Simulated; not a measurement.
A set of 12 reactions (ligand exchange), with CCSD(T)/CBS values in kJ/mol:

| reaction | ΔE |
| --- | --- |
| `S[CH2][GeH3]` + `CC#CS` → `CC#C[S][GeH3]` + CH₃SH | -64.1 |
| `C[SiH](C)[SiH2]F` + HBr → `C[SiH](C)Br` + `F[SiH3]` | -119.4 |
| `[BH2][GaH][F]` + H–F → `[F][GaH][F]` + BH₃ | -91.2 |
| `OC[SiH](S)Cl` + `[OH][GaH2]` → `S[SiH](Cl)[O][GaH2]` + CH₃OH | -136.7 |
| `CO[CH2][AlH][CH3]` + H–F → `CO[CH2][AlH][F]` + CH₄ | -196.0 |
| `CC(C)(C)[O][AlH2]` + `SBS` → `[AlH2][S]BS` + `CC(C)(C)O` | 31.9 |
| `C[SiH2][SiH](C)Cl` + `PS` → `C[SiH2]SP` + `C[SiH2]Cl` | -66.8 |
| `F[CH]1[SiH2][Al]1[F]` + H₂S → `F[CH]1[SiH2][Al]1[SH]` + H–F | 60.7 |
| `[NH2][AlH][GeH2][F]` + `BO` → `B[O][AlH][NH2]` + `[F][GeH3]` | -108.3 |
| `C[Si](C)(F)[GaH2]` + HI → `C[Si](C)(F)I` + `[GaH3]` | -97.7 |
| `[SiH3][SiH2][SiH2][SiH2][SiH2][SiH3]` + `[OH][SnH3]` → `[SiH3][SiH2][O][SnH3]` + `[SiH3][SiH2][SiH2][SiH3]` | -81.8 |
| `[GeH3][TeH]` + `[SiH3]N[SiH3]` → `[SiH3][N]([SiH3])[GeH3]` + H₂Te | 50.0 |

Gas-phase electronic energies from the program, PBE0-D4/def2-TZVP geometries. CCSD(T)/CBS adds triple-zeta CCSD(T) − MP2 to the extrapolated MP2 energy (def2 sets, frozen cores). This one scheme is used for every species. DFT in def2-TZVPP. B3LYP here is the variant with VWN-RPA as its local correlation; programs differ in this. def2 core potentials past Kr. For Br, Ga, Ge, I, Sn, Te outer-core shells are correlated without core-valence functions, which leaves a few kJ/mol of doubt a bond. Scalar relativity is left out up to krypton. One conformer a species, not always the lowest.

Problem. Give the mean, mean absolute and largest difference (level minus CCSD(T)/CBS, kJ/mol) for: PBE-D4, r2SCAN-D4, PBE0-D4, ωB97M-V, PBE, r2SCAN, B3LYP, MP2/def2-TZVPP, SCS-MP2/def2-TZVPP, CCSD/def2-TZVPP, CCSD(T)/def2-TZVPP, HF/def2-QZVPP, SCS-MP2/def2-QZVPP, CCSD/CBS(def2). (Estimate.)

Solution. The calculation gave: 
```csv
level,mean,mean absolute,largest
PBE-D4,9.6,12.3,26.9
r2SCAN-D4,0.7,4.3,-8.9
PBE0-D4,5.5,8.8,19.3
ωB97M-V,-0.4,2.9,-8.0
PBE,9.0,11.2,21.2
r2SCAN,0.4,4.2,-9.4
B3LYP,0.5,8.3,-14.8
MP2/def2-TZVPP,-5.2,5.6,-14.3
SCS-MP2/def2-TZVPP,-5.9,8.0,-18.9
CCSD/def2-TZVPP,-1.2,4.7,-9.1
CCSD(T)/def2-TZVPP,-0.3,3.2,-8.2
HF/def2-QZVPP,-13.7,19.4,-46.8
SCS-MP2/def2-QZVPP,-6.2,7.9,-16.0
CCSD/CBS(def2),-0.9,2.2,-6.5
```

The largest T1 diagnostic in the set is 0.015, for `[OH][GaH2]` (customary mark 0.02).

CCSD(T)/CBS is a level of theory with its own doubt, and the functionals carry their triple-zeta basis error, so these figures describe this set and don't rank the functionals.

Wall times of runs on species here (2 to 20 atoms): PBE-D4/def2-TZVPP single point (46 runs), 0.2 to 8 s each on 2 to 4 threads, plus one NVIDIA H100 GPU for 4 of the runs; B97M-V/def2-TZVPP single point (39 runs), 0.45 to 20 s each on 2 to 4 threads, plus one NVIDIA H100 GPU for 3 of the runs; PBE0-D4/def2-TZVP relaxation (46 runs), 0.6 s to 3 min each on 2 to 4 threads, plus one NVIDIA H100 GPU for 5 of the runs; PBE0-D4/def2-TZVP vibrational analysis (36 runs), 1.2 s to 6.3 min each on 2 to 4 threads, plus one NVIDIA H100 GPU for one of the runs. They ran on various AMD EPYC, Arm Neoverse and Intel Xeon processors (where recorded). Some hosts and some GPUs were shared, and the program was a development build.
